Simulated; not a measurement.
# Structures of Sr$_{3}$B: which is lowest?

Plane-wave DFT with scalar-relativistic PAW potentials, cutoff 420 eV, Γ-centred meshes chosen by cell and gap, Gaussian smearing with energies taken to zero width. Every cell was relaxed (cell and atoms) in a run of its own, within the symmetry of its start. Functional: PBE.

Relaxed structures (starts from databases or built by putting these elements on another compound's sites):
A. Pm-3m, 4 atoms in the computed cell, a = 5.092 Å; sites (symmetry × multiplicity) Sr 4/mm.m × 3, B m-3m × 1; start: built
B. R-3c, 8 atoms in the computed cell, a = 7.338 Å, c = 20.671 Å; sites (symmetry × multiplicity) Sr .2 × 18, B -3. × 6; start: built

Question: Rank them by energy. Could pressure change the order?

Answer:
| structure | group | E − E(lowest) (meV/atom) | V (Å³/atom) | gap on mesh (eV) |
| --- | --- | --- | --- | --- |
| B | R-3c | 0.0 | 40.17 | 0.00 |
| A | Pm-3m | 485 | 33.00 | 0.00 |

B is lowest, 485 meV/atom under A. A is denser by 7.17 Å³/atom, so pressure favours it: ΔE/ΔV, with ΔE in eV and 1 eV/Å³ = 160.2 GPa, gives about 11 GPa for equal enthalpy if both cells were rigid, a rough figure since the two compress differently. Other structures may lie lower than all of these, and vibrations aren't counted.

Of two timed runs behind this (PBE cell relaxation; inputs of 4 to 8 atoms), the shorter needed 19 s of wall time and the longer 2.3 min, on one thread of Arm Neoverse V2. Launch command: `dft run input.yaml --threads 1 --pin off --max-ram 2560MiB --backend cpu --events-out ev --progress --plain --runs-dir out`. The hosts were shared, so the times are rough. The program was a development build.
